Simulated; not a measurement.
System: YbGaN2, 4 atoms in the cell.

```
Yb Ga N
1.0
     1.75964   -0.95858    5.13560
     0.09550    1.86191    5.09476
    -1.59211   -0.97213    5.07938
Yb Ga N
1 1 2
Cartesian
  1.3339 0.3515 7.6131
  1.3558 0.4242 15.3333
  1.3249 0.3679 11.1141
  1.2229 0.3742 4.0639
```

Level of theory: PBE+U, plane waves, PAW datasets (generated soft set 1) in a development build.

Cutoff 420 eV; k-mesh 3×3×3 Γ-centred; Fermi–Dirac smearing of 0.15 eV; starting moments Yb1 1 μB; no spin–orbit coupling; U(eff) = 6 eV on Yb f (Dudarev, default projectors).

As given, the pressure is -0.33 GPa.

```json
{"atom": "Yb1", "Fx (eV/Å)": "-0.170", "Fy (eV/Å)": "0.053", "Fz (eV/Å)": "0.714", "moment (μB)": "0.66"}
{"atom": "Ga2", "Fx (eV/Å)": "0.268", "Fy (eV/Å)": "-0.555", "Fz (eV/Å)": "-1.174", "moment (μB)": "0.00"}
{"atom": "N3", "Fx (eV/Å)": "-0.040", "Fy (eV/Å)": "0.300", "Fz (eV/Å)": "3.086", "moment (μB)": "0.04"}
{"atom": "N4", "Fx (eV/Å)": "-0.058", "Fy (eV/Å)": "0.202", "Fz (eV/Å)": "-2.626", "moment (μB)": "0.05"}
```
Site moments are counted near each atom and needn't add up to the net moment.

(1) The cell is scaled to 98 % of its volume at fixed fractional coordinates. What happens?

## Answers

(1) The pressure goes up by 3.30 GPa to 2.97 GPa, a clamped-ion bulk modulus of about 163 GPa at this volume, and the free energy changes by +2.0 meV/atom.

```csv
atom,Fx (eV/Å),Fy (eV/Å),Fz (eV/Å),moment (μB)
Yb1,-0.179,0.057,0.743,0.68
Ga2,0.298,-0.621,-1.227,0.00
N3,-0.050,0.338,3.233,0.04
N4,-0.068,0.225,-2.749,0.05
```
Site moments are counted near each atom and needn't add up to the net moment.

The stress includes the program's correction for the finite plane-wave basis.

The k-mesh is coarse, so these values belong to this mesh and can lie far from the converged ones. The cell is a model and need not be the structure known for this compound. With an open f shell the self-consistent state may not be the lowest one.
